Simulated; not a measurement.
## Te2P3: from a trial structure to a relaxed crystal

All numbers below come from an electronic-structure code, DFT PBE, scalar-relativistic, plane waves, PAW. Cutoff 420 eV, Γ-centred k mesh, Gaussian smearing, no spin polarisation in the final step.

The start puts Te2P3 on the corundum structure type (R-3c, No. 167), with Te in place of Al, P in place of O, at a guessed volume.

```
CELL_PARAMETERS angstrom
3.36020 1.94001 6.11607
-3.36020 1.94001 6.11607
0.00000 -3.88002 6.11607
ATOMIC_POSITIONS crystal
Te 0.85218 0.85218 0.85218
Te 0.64782 0.64782 0.64782
Te 0.14782 0.14782 0.14782
Te 0.35218 0.35218 0.35218
P 0.05625 0.44375 0.75000
P 0.75000 0.05625 0.44375
P 0.44375 0.75000 0.05625
P 0.94375 0.55625 0.25000
P 0.25000 0.94375 0.55625
P 0.55625 0.25000 0.94375
```

Steps on the 3×3×3 mesh (10 atoms). 9 of 9 steps are shown, and the free energy counts from the last. Trial steps that were taken back and renewals of the plane-wave basis can be among the rows.

```csv
step,ΔF (meV/atom),V (Å³/atom),P (GPa),largest force component (eV/Å)
1,63.0,23.92,4.55,0.378
2,30.1,26.66,-1.84,0.331
3,18.5,26.11,-0.66,0.327
4,12.8,25.80,0.49,0.147
5,10.0,26.00,0.42,0.083
6,9.0,26.64,-0.06,0.178
7,2.3,26.58,-0.21,0.018
8,0.9,26.40,-0.18,0.009
9,0.0,26.40,-0.14,0.009
```

A final relaxation ran on a 6×6×6 mesh. The relaxed crystal, R-3c (No. 167):

```cif
data_structure
_symmetry_space_group_name_H-M 'R-3c:H'
_symmetry_Int_Tables_number 167
_cell_length_a 7.1591
_cell_length_b 7.1591
_cell_length_c 17.7138
_cell_angle_alpha 90.000
_cell_angle_beta 90.000
_cell_angle_gamma 120.000
_cell_volume 786.24
loop_
_atom_site_label
_atom_site_type_symbol
_atom_site_symmetry_multiplicity
_atom_site_Wyckoff_symbol
_atom_site_fract_x
_atom_site_fract_y
_atom_site_fract_z
_atom_site_occupancy
Te1 Te 12 c 0.00000 0.00000 0.35140 1
P1 P 18 e 0.27750 0.00000 0.25000 1
```

* Volume per atom: 26.21 Å³
* Density: 4.41 g/cm³
* Energy over the elements: 0.63 eV/atom
* Gap on the 6×6×6 mesh: 0 eV (a metal)

Formation energies are uncorrected and refer to the elements' standard structures at the same level.

The final run used a 6×6×6 mesh on its 10-atom cell and 0.10 eV smearing. The k mesh leaves about 4 meV/atom of noise in metals. Spin–orbit coupling is left out.

A structure relaxed within its symmetry needn't be a true minimum.

Cost: 3 runs of about 5.6 core-minutes in all, on AMD EPYC 7R43 (Zen 3) (shared hosts).